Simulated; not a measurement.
# Structures of TaTiAlC: which is lowest?

Plane-wave DFT with scalar-relativistic PAW potentials, cutoff 420 eV, Γ-centred meshes chosen by cell and gap, Gaussian smearing with energies taken to zero width. Every cell was relaxed (cell and atoms) in a run of its own, within the symmetry of its start. Functional: PBE.

Relaxed structures (starts from databases or built by putting these elements on another compound's sites):
A. P3m1, 4 atoms in the computed cell, a = 4.023 Å, c = 4.154 Å; sites (symmetry × multiplicity) Ti 3m. × 1, Ta 3m. × 1, Al 3m. × 1, C 3m. × 1; start: built
B. P4/nmm, 8 atoms in the computed cell, a = 3.950 Å, c = 7.178 Å; sites (symmetry × multiplicity) Ti -4m2 × 2, Ta 4mm × 2, Al 4mm × 2, C -4m2 × 2; start: built

**Question.** Rank them by energy. Could pressure change the order?

**Answer.**
```csv
structure,group,E − E(lowest) (meV/atom),V (Å³/atom),gap on mesh (eV)
B,P4/nmm,0.0,14.00,0.00
A,P3m1,108,14.55,0.00
```

B is lowest, 108 meV/atom under A. The lowest is also the densest of these, so pressure wouldn't bring one of the others in at first order. Other structures may lie lower than all of these, and vibrations aren't counted.

Spin-orbit coupling is left out, which matters for the bands of heavy elements.

Time and hardware: of two timed runs behind this (PBE cell relaxation; inputs of 4 to 8 atoms), the shorter took 1.9 min of wall time and the longer 2.9 min, on one thread of Arm Neoverse V2. Launch command: `dft run input.yaml --threads 1 --pin off --max-ram 2560MiB --backend cpu --events-out ev --progress --plain --runs-dir out`. The hosts were shared, and the program was a development build.
